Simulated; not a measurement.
An input:

```yaml
crystal:
  lattice:
    - [0.0, 2.6816821214, 2.6816821214]
    - [2.6816821214, 0.0, 2.6816821214]
    - [2.6816821214, 2.6816821214, 0.0]
  atoms:
    - { symbol: Na, position: [0.0, 0.0, 0.0] }
hamiltonian:
  xc: pbe
  pseudopotentials:
    kind: paw
    paw:
      Na: "pseudopotentials/Na.paw"
basis:
  ecutwfc: 420
  fft_grid_basis: typed
kpoints:
  mp_grid: { grid: [17, 17, 17], shift: [0, 0, 0] }
magnetization:
  spin_polarized: false
scf:
  occupations: { method: fermi_dirac, width: 0.1 }
output:
  stress: true
```

Terminal output

```
Engine: dft, x86_64-unknown-linux-gnu
Pseudopotentials: kind: paw
Pseudopotential: Na, paw, valence charge 9, recommended cutoff 420 eV (normal) 
Functional definition: PBE
  parameter kappa = 0.804
  parameter beta = 0.06672455060314922
  exchange = pbe_x(kappa = kappa, mu = beta*pi^2/3)
  correlation = pbe_c(beta = beta)
Crystal: 1 atoms, lattice volume = 38.570 Å³
Basis set: ecut = 420 eV, 749 PW (Γ)
Bands: 9, of which v1, the nominal top of the filled ones, is band 5 counted from 1 (4 counted from 0)
Symmetry: 48 space group operations
Space group: Fm-3m (ITA 225), of the structure as read, at distance tolerance 3.4e-5 Å
k-points: 165 of 4913
Non-local potential: Na, projectors of the file, l = 0: 3, l = 1: 2, l = 2: 1
PAW form: soft (Blöchl's): semilocal exchange-correlation on the pseudo side does not see the compensation charge
PAW one-centre angular grid: Na, 110 points (default); XC on 64 Gauss nodes
Initial density: superposition of atomic densities (neutral atoms: chi_scale 0, normalization atom), corrected by the library's trained network
Initial wavefunctions: pseudopotential atomic-orbital guess
Functional: x = pbe(κ = 0.804, μ = 0.2195149727645171), c = pbe(β = 0.06672455060314922)
SCF iter   1: F=—  HF=-1486.423129 eV  |F-HF|=—  |Δ(HF+E_count)|=         —  Δρ=4.56e-4  dr2=3.70e-5  ethr=1.77e-3  ⟨swp⟩=4.9  Hψ=9502  notcnv=0
SCF iter   2: F=—  HF=-1486.422999 eV  |F-HF|=—  |Δ(HF+E_count)|=   1.31e-4  Δρ=1.34e-4  dr2=5.81e-6  ethr=4.11e-7  ⟨swp⟩=2.2  Hψ=3628  notcnv=0
SCF iter   3: F=—  HF=-1486.423018 eV  |F-HF|=—  |Δ(HF+E_count)|=   1.93e-5  Δρ=5.19e-5  dr2=9.72e-7  ethr=6.46e-8  ⟨swp⟩=2.0  Hψ=2063  notcnv=0
iter 4 did not close the SCF: its close was put off for the readings that it lacked (scf_convergence_deferred on its scf_iter line)
SCF iter   4: F=-1486.423023 eV  HF=-1486.423023 eV  |F-HF|=7.96e-8  |Δ(HF+E_count)|=   4.95e-6  Δρ=2.07e-5  dr2=6.86e-8  ethr=1.08e-8  ⟨swp⟩=2.4  Hψ=2273  notcnv=0
iter 5 did not close the SCF: its close was put off for the readings that it lacked (scf_convergence_deferred on its scf_iter line)
SCF iter   5: F=-1486.423023 eV  HF=-1486.423023 eV  |F-HF|=2.29e-9  |Δ(HF+E_count)|=   4.06e-8  Δρ=4.04e-6  dr2=2.82e-9  ethr=7.62e-10  ⟨swp⟩=2.0  Hψ=2145  notcnv=0
SCF iter   6: F=-1486.423023 eV  HF=-1486.423023 eV  |F-HF|=1.66e-11  |Δ(HF+E_count)|=   1.18e-9  Δρ=2.88e-7  dr2=1.31e-11  ethr=3.13e-11  ⟨swp⟩=1.7  Hψ=4533  notcnv=0
SCF 1 converged in 6 iterations: F = -1486.423023 eV  dr2 = 1.31e-11
SCF converged after 6 iterations
Free energy (F): -1486.423023 eV
Harris-Foulkes:  -1486.423023 eV  (|F-HF|=1.66e-11)
Internal energy: -1486.406488 eV  (E = F + TS)
E sigma→0 (E₀):  -1486.414756 eV
Entropy (-TS):   -0.016535 eV (-16.535 meV/atom)
Fermi energy:    1.570861 eV
--- Per-component energies (eV) ---
  E_band       = -242.776389
  E_kinetic    = 120.083294
  E_local      = -1454.344177  (includes V_loc(G=0)·N_el)
  E_nonlocal   = 115.081479
  E_hartree    = 532.765263
  E_xc         = -38.291912
  E_vxc        = -49.197869  (∫ρ·V_xc dr)
  E_paw        = -263.165227  (= ΣΔE_a)
  E_vpaw       = -39.929526  (= ΣTr[D̂ρ^β])
  E_aug_tail   = -0.000033  (compensation charges beyond the density's cutoff)
  E_ewald      = -498.535175
  E_smearing   = -0.016535  (= −TS)
  E_closure    = 0.000000  (closes the sum)
  Σ components = -1486.423023   (vs F -1486.423023, Δ=0.00e0)
--- Stress (GPa, compression-positive) ---
       -0.274207       0.000000      -0.000000
        0.000000      -0.274207      -0.000000
       -0.000000      -0.000000      -0.274207
  P = ⅓ Tr σ = -0.2742 GPa (-2.742 kbar)
```

Time and hardware: the PBE equation of state behind this took 4 s on one thread (processor not recorded). The program was a development build.
